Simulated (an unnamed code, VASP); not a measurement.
# Fe in VASP and in the unnamed code

```
Fe
1.0
     0.00000    1.73788    1.73788
     1.73788    0.00000    1.73788
     1.73788    1.73788    0.00000
Fe
1
Direct
  0.00000 0.00000 0.00000
```

Alike in both runs: task single point; functional RPBE; k mesh 17 × 17 × 17; occupations fermi-dirac, width 0.1 eV; no spin polarisation.

|  | VASP | unnamed code |
| --- | --- | --- |
| version | VASP 6.6.1 | unnamed code |
| potentials or method | VASP PAW PBE potentials, release 64 (Fe) | plane waves (420 eV) with PAW, scalar-relativistic |
| plane-wave cutoff (eV) | 520 | 420 |
| valence electrons in the cell | 8 | 16 |

The unnamed code gave:

| Quantity | Value |
| --- | --- |
| pressure (GPa) | 0.1 |

Question: What did VASP give for the same quantities?

Answer: Pressure (GPa): -0.4.

The two sets of potentials don't hold the same shells in valence.

Caveats: the PAW data sets were made with another functional, which shifts forces and pressure a little (VASP); the run has no spin polarisation. Spin polarisation is off, so any magnetic state and its effect on volume and gap are missing.

Time and hardware:

- unnamed code: 0.97 s of wall time on 2 threads of an Arm Neoverse V1.

Each time is that of a single run on a shared host, so it is rough. A time includes anything else that the run computed. The unnamed code was a development build. These times show the scale of the cost.
